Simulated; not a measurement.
Input and output of a relaxation of cell and atoms on an ordered 8-atom cell of B4Sb3As on the zincblende lattice (a PAW code, PBE). It starts from a guessed cell.

```yaml
crystal:
  lattice:
    - [5.0256608882, 0.0, 0.0]
    - [0.0, 5.0256608882, 0.0]
    - [0.0, 0.0, 5.0256608882]
  atoms:
    - { symbol: As, position: [0.0, 0.0, 0.0] }
    - { symbol: B, position: [0.75, 0.75, 0.75] }
    - { symbol: Sb, position: [0.5, 0.5, 0.0] }
    - { symbol: B, position: [0.25, 0.25, 0.75] }
    - { symbol: Sb, position: [0.5, 0.0, 0.5] }
    - { symbol: B, position: [0.25, 0.75, 0.25] }
    - { symbol: Sb, position: [0.0, 0.5, 0.5] }
    - { symbol: B, position: [0.75, 0.25, 0.25] }
kpoints:
  mp_grid: { grid: [6, 6, 6] }
hamiltonian:
  xc: pbe
scf:
  occupations: { method: fermi_dirac, width: 0.02 }
relax:
  f_tol: 0.005
  cell: {}
output:
  write_density: true
  write_potential: true
  elf: true
  volumetric_format: npy
```

In the abridged output below, numbers in square brackets stand for lines, or ends of lines, that were taken out.
```
Pseudopotential: As, paw, valence charge 15, recommended cutoff 420 eV (normal)
Pseudopotential: B, paw, valence charge 3, recommended cutoff 420 eV (normal)
Pseudopotential: Sb, paw, valence charge 15, recommended cutoff 420 eV (normal)
Functional definition: PBE
Crystal: 8 atoms, lattice volume = 126.934 Å³
Basis set: ecut = 420 eV, 2517 PW (Γ)
Bands: 44, of which v1, the nominal top of the filled ones, is band 36 counted from 1 (35 counted from 0)
[1]
relax step 1: F+E_penalty+E_count = -24930.18551329 eV  max|allowed force component| = 8.849e-1 eV/Å  Δτ_max = 0.0000 Å  P = +11.144 GPa  Ω = 126.934 Å³
--- Relaxed structure (4 steps of the walk, 4 accepted, 1 SCFs on fresh bases) ---
[2]
```

Problem. Fill in the blanks. They hold the relaxed structure, the symmetry found.

Solution.
```
[1]
Symmetry: 24 space group operations
Space group: P-43m (ITA 215)
[2]
  F+E_penalty+E_count = -24930.79615137 eV   max|allowed force component| = 1.319e-5 eV/Å
  cell:  # Å, volume = 137.3472 Å³
    - [5.159488, 0.000000, 0.000000]
    - [0.000000, 5.159488, 0.000000]
    - [0.000000, 0.000000, 5.159488]
  atoms:
    - { symbol: As, position: [0.000000, 0.000000, 0.000000] }
    - { symbol: B, position: [0.760483, 0.760483, 0.760483] }
    - { symbol: Sb, position: [0.500000, 0.500000, 0.000000] }
    - { symbol: B, position: [0.239517, 0.239517, 0.760483] }
    - { symbol: Sb, position: [0.500000, 0.000000, 0.500000] }
    - { symbol: B, position: [0.239517, 0.760483, 0.239517] }
    - { symbol: Sb, position: [0.000000, 0.500000, 0.500000] }
    - { symbol: B, position: [0.760483, 0.239517, 0.239517] }
```
The trailing digits, and the zero of the energies, depend on the potentials and thresholds.

In 4 steps the volume changed by +8.2 %; between the first SCF and the last, each on a basis chosen for its cell, the energy fell by 76.3 meV an atom. At the end: the symmetry is P-43m (No. 215, cubic); a = 5.159 Å in the conventional setting, 17.17 Å³ an atom. Around As lie 4 B at 2.14 Å; around B lie 1 As at 2.14 Å and 3 Sb at 2.27 Å; around Sb lie 4 B at 2.27 Å.

Run as `dft run input.yaml --threads 4 --pin off --max-ram 6451MiB --backend cpu --events-out ev --progress --plain --runs-dir out`. Wall time 4.7 s on 4 threads of AMD EPYC 9R45 96-Core Processor (Zen 5), on a shared host; peak host memory 0.56 GiB.

These are computed values for a spin-unpolarised cell that may be hypothetical; none is a measurement.
